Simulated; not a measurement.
**Trial structures of Zn2S: starts and ends**

The calculation used an electronic-structure code, DFT PBE, scalar-relativistic, plane waves, PAW. Settings: cutoff 420 eV, Γ-centred meshes spaced at most about 0.3 Å⁻¹, and about 0.25 Å⁻¹ or finer for metals (2π included), Gaussian smearing. No spin polarisation in the final relaxations.

Each guess was relaxed in cell and atoms at zero pressure, within the symmetry of its start. Temperature and zero-point effects are left out. Coordination counts S atoms around Zn (those within 1.25 times the shortest such distance or 1.15 times the sum of covalent radii, 1.27 where that leaves under three; the shortest distance is added where it exceeds 1.18 times the sum of covalent radii; a slash parts the counts of unlike sites).

| guess | made from | start group | V start (Å³/atom) | end group | V end (Å³/atom) | coordination at the end | gap on mesh (eV) | E over the lowest end (meV/atom) |
| --- | --- | --- | --- | --- | --- | --- | --- | --- |
| 1 | TbH2 type | Fm-3m | 15.3 | Fm-3m (anti-fluorite) | 19.7 | Zn 4 | 0 | 315 |
| 2 | random cell | P4/mmm | 20.3 | P4/mmm | 30.6 | Zn 2 | 0 | 504 |
| 3 | random cell | P4/mmm | 17.7 | P4/mmm | 17.8 | Zn 1 | 0 | 391 |
| 4 | CeFe2 type | Fd-3m | 16.2 | ? | ? | ? | ? | ? |
| 5 | Tl2Pt type | I4/mcm | 16.8 | I4/mcm | 17.5 | Zn 2 | 0 | 278 |
| 6 | Cu2Sb type | P4/nmm | 15.4 | P4/nmm | 18.3 | Zn 4 from 3.4 Å/5 | 0 | 0 |

Guess 4 as it starts:

```
CELL_PARAMETERS angstrom
0.00000 3.65161 3.65161
3.65161 0.00000 3.65161
3.65161 3.65161 0.00000
ATOMIC_POSITIONS crystal
Zn 0.62500 0.62500 0.62500
Zn 0.12500 0.62500 0.62500
Zn 0.62500 0.62500 0.12500
Zn 0.62500 0.12500 0.62500
S 0.00000 0.00000 0.00000
S 0.25000 0.25000 0.25000
```

Task: Predict the end of this guess and its energy over the lowest end.

Result: It ends in space group Fd-3m (No. 227), with a = 7.340 Å, 16.5 Å³/atom and no gap. It lies 0.43 eV/atom over the lowest end, above guess 3 and below guess 2. Counting S atoms around Zn, this end has Zn 6 from 3.0 Å and the lowest (guess 6) has Zn 4 from 3.4 Å/5.

```
CELL_PARAMETERS angstrom
0.00000 3.67000 3.67000
3.67000 0.00000 3.67000
3.67000 3.67000 0.00000
ATOMIC_POSITIONS crystal
Zn 0.12500 0.12500 0.12500
Zn 0.62500 0.12500 0.12500
Zn 0.12500 0.12500 0.62500
Zn 0.12500 0.62500 0.12500
S 0.50000 0.50000 0.50000
S 0.75000 0.75000 0.75000
```

The zero of energy is the elements' standard structures at the same level; no fitted shifts are applied.

Task: Is the lowest end bound against the elements?

Result: Yes: its formation energy is −0.18 eV/atom. Whether it is stable depends on the other phases of the system, which aren't compared here.

No dispersion correction is applied, so the spacing and binding between layers, chains or molecules are poorly described (P4/nmm, P4/mmm at 30.6 Å³/atom), and this can change margins and order among such cells. The reference form of S is held partly by dispersion forces, which this level lacks. Cells relaxed within their symmetry can be saddle points. A lower structure may well exist outside this small set. Some structure types and database cells were kept out of the candidates from the start, so a known form may be missing.

Run times: 6 of the runs behind this (PBE cell relaxation; inputs of 3 to 6 atoms) took 13 s to 1.7 min of wall time each (median 46 s), on one thread of Intel Xeon 6975P-C (Granite Rapids). Launch command: `dft run input.yaml --threads 1 --pin off --max-ram 2560MiB --backend cpu --events-out ev --progress --plain --runs-dir out`. The hosts were shared, and the program was a development build.
